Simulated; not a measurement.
Molecular dynamics on a 2×2×2 supercell (16 atoms) of YAs (rocksalt), relaxed with r2SCAN. Forces come from PBE in a plane-wave code: constant energy and volume (NVE), velocities drawn at 800 K, steps of 2 fs. Spin polarisation is off, nuclei are classical, and the run is far too short for thermal averages.

```yaml
crystal:
  lattice:
    - [0.0, 5.825600161, 5.825600161]
    - [5.825600161, 0.0, 5.825600161]
    - [5.825600161, 5.825600161, 0.0]
  atoms:
    - { symbol: "Y", position: [0.0, 0.0, 0.0] }
    - { symbol: As, position: [0.25, 0.25, 0.25] }
    - { symbol: "Y", position: [0.0, 0.0, 0.5] }
    - { symbol: As, position: [0.25, 0.25, 0.75] }
    - { symbol: "Y", position: [0.0, 0.5, 0.0] }
    - { symbol: As, position: [0.25, 0.75, 0.25] }
    - { symbol: "Y", position: [0.0, 0.5, 0.5] }
    - { symbol: As, position: [0.25, 0.75, 0.75] }
    - { symbol: "Y", position: [0.5, 0.0, 0.0] }
    - { symbol: As, position: [0.75, 0.25, 0.25] }
    - { symbol: "Y", position: [0.5, 0.0, 0.5] }
    - { symbol: As, position: [0.75, 0.25, 0.75] }
    - { symbol: "Y", position: [0.5, 0.5, 0.0] }
    - { symbol: As, position: [0.75, 0.75, 0.25] }
    - { symbol: "Y", position: [0.5, 0.5, 0.5] }
    - { symbol: As, position: [0.75, 0.75, 0.75] }
kpoints:
  mp_grid: { grid: [2, 2, 2] }
hamiltonian:
  xc: pbe
scf:
  occupations: { method: fermi_dirac, width: 0.069 }
md:
  ensemble: nve
  temperature: 800
  timestep: 2.0
  n_steps: 40
  initial_velocities: maxwell_boltzmann
  seed: 5227
```

Command: `dft run input.yaml --threads 4 --pin off --max-ram 3686MiB --backend cpu --events-out ev --progress --plain --runs-dir out`.

Question: What wall time did it need on 4 threads of Intel(R) Xeon(R) Processor @ 2.50GHz (Skylake/Cascade Lake), on a shared host, load about 0.8 per core, and what peak of host memory did it reach?

Answer: About 4.5 min, with a peak of 1.6 GiB.

```
step  t (fs)  T (K)  free energy F from step 0 (meV/atom)  kinetic energy (meV/atom)  largest force (eV/Å)
   0       0    800                                   0.0                       96.9                  0.00
   1       2    798                                   0.3                       96.7                  0.09
   2       4    791                                   1.1                       95.8                  0.17
   3       6    780                                   2.5                       94.5                  0.26
   4       8    764                                   4.4                       92.6                  0.35
   5      10    745                                   6.7                       90.2                  0.43
   6      12    721                                   9.5                       87.4                  0.51
   7      14    695                                  12.8                       84.2                  0.59
   8      16    665                                  16.4                       80.6                  0.67
   9      18    633                                  20.3                       76.7                  0.74
  10      20    598                                  24.5                       72.5                  0.81
  11      22    562                                  28.9                       68.1                  0.88
  12      24    524                                  33.5                       63.5                  0.94
  13      26    485                                  38.2                       58.8                  1.00
  14      28    446                                  42.9                       54.1                  1.05
  15      30    408                                  47.6                       49.4                  1.11
  16      32    369                                  52.2                       44.8                  1.15
  17      34    332                                  56.7                       40.3                  1.20
  18      36    297                                  61.1                       35.9                  1.23
  19      38    263                                  65.2                       31.8                  1.26
  20      40    231                                  69.0                       28.0                  1.29
  21      42    202                                  72.5                       24.5                  1.31
  22      44    176                                  75.6                       21.4                  1.33
  23      46    154                                  78.4                       18.6                  1.35
  24      48    134                                  80.8                       16.2                  1.37
  25      50    118                                  82.8                       14.3                  1.38
  26      52    105                                  84.3                       12.7                  1.38
  27      54     95                                  85.4                       11.6                  1.38
  28      56     89                                  86.2                       10.8                  1.38
  29      58     87                                  86.5                       10.5                  1.37
  30      60     87                                  86.4                       10.6                  1.35
  31      62     91                                  86.0                       11.0                  1.34
  32      64     97                                  85.2                       11.8                  1.32
  33      66    106                                  84.2                       12.8                  1.29
  34      68    117                                  82.8                       14.2                  1.26
  35      70    131                                  81.2                       15.8                  1.23
  36      72    146                                  79.3                       17.7                  1.20
  37      74    162                                  77.3                       19.7                  1.17
  38      76    180                                  75.1                       21.8                  1.14
  39      78    199                                  72.8                       24.1                  1.10
  40      80    219                                  70.5                       26.5                  1.07
```

The temperature starts at 800 K, is lowest at step 29 (87 K, 58 fs) and ends at 219 K. The atoms start on their lattice sites with kinetic energy alone, so much of it first passes into potential energy. The conserved energy stays within 0.06 meV an atom. By the last step the atoms have moved 0.18 Å in the root mean square, the drift of the whole cell taken out, 0.27 Å at most.

Positions (Å) and forces (eV/Å) at step 40:
```
Y   -0.163   0.046  -0.106     0.934   0.041   0.400
As   2.674   2.856   2.926     0.833   0.226   0.155
Y    3.050   2.914   0.085    -0.690  -0.069  -0.389
As   5.789   5.840   2.764     0.401  -0.056   0.618
Y    3.045   0.071   2.813    -0.533  -0.541   0.748
As   5.985   2.983   5.770    -0.726  -0.381   0.306
Y    5.801   2.975   2.989    -0.037  -0.219  -0.500
As   8.729   5.831   5.857     0.295  -0.080  -0.138
Y   -0.225   2.868   2.770     0.820   0.246   0.518
As   3.120   5.774   5.902    -0.677   0.110  -0.244
Y    2.972   5.745   3.144    -0.217   0.232  -1.003
As   5.828   8.839   5.863    -0.043  -0.381  -0.250
Y    2.752   2.863   5.825     0.816   0.282   0.122
As   5.949   5.843   8.736    -0.635  -0.035  -0.237
Y    5.981   5.816   5.792    -0.650   0.204  -0.012
As   8.636   8.645   8.778     0.107   0.419  -0.094
```
